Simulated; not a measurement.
These are results of an electronic-structure code, DFT PBE, scalar-relativistic, plane waves, PAW, not measurements. All cells share a 420 eV cutoff and Γ-centred k meshes spaced at most about 0.3 Å⁻¹ (about 0.25 or finer for metals, 2π included). Cells run with spin keep no moment; the others have no spin polarisation.

Temperature and zero-point effects are left out.

Question: Which of these relaxed structures of IrPt2 is the lowest in energy?
A.

```
CELL_PARAMETERS angstrom
-1.39825 1.96013 4.17173
1.39825 -1.96013 4.17173
1.39825 1.96013 -4.17173
ATOMIC_POSITIONS crystal
Ir 0.00000 0.00000 0.00000
Pt 0.33514 0.33514 0.00000
Pt 0.66486 0.66486 0.00000
```

B.

```
CELL_PARAMETERS angstrom
2.77936 0.00000 0.00000
-1.38968 2.40699 0.00000
0.00000 0.00000 13.68599
ATOMIC_POSITIONS crystal
Ir 0.33333 0.66667 0.92180
Ir 0.66667 0.33333 0.07820
Pt 0.00000 0.00000 0.24355
Pt 0.33333 0.66667 0.41442
Pt 0.66667 0.33333 0.58558
Pt 0.00000 0.00000 0.75645
```

C.

```
CELL_PARAMETERS angstrom
-1.39322 1.39322 5.90015
1.39322 -1.39322 5.90015
1.39322 1.39322 -5.90015
ATOMIC_POSITIONS crystal
Ir 0.00000 0.00000 0.00000
Pt 0.33707 0.33707 0.00000
Pt 0.66294 0.66294 0.00000
```

D.

```
CELL_PARAMETERS angstrom
2.79533 0.00000 0.00000
-1.39766 2.42082 0.00000
0.00000 0.00000 6.76420
ATOMIC_POSITIONS crystal
Ir 0.00000 0.00000 0.00000
Pt 0.33333 0.66667 0.32843
Pt 0.66667 0.33333 0.67157
```

Answer: B. The next of these, D, lies 51 meV/atom higher. Forms: B P-3m1; D P-3m1; C I4/mmm; A Immm. Counting all near atoms (those within 1.25 times the shortest distance at each site): B has Ir 12, Pt 12; D has Ir 12, Pt 12; C has Ir 12, Pt 12; A has Ir 12, Pt 12. All come from invented guesses.

For metals, differences of a few meV/atom aren't resolved. Spin–orbit coupling, which can matter for Ir and Pt, is left out. Cells relaxed within their symmetry can be saddle points. Some candidate types were left out of the draw beforehand, so a known form may be missing.
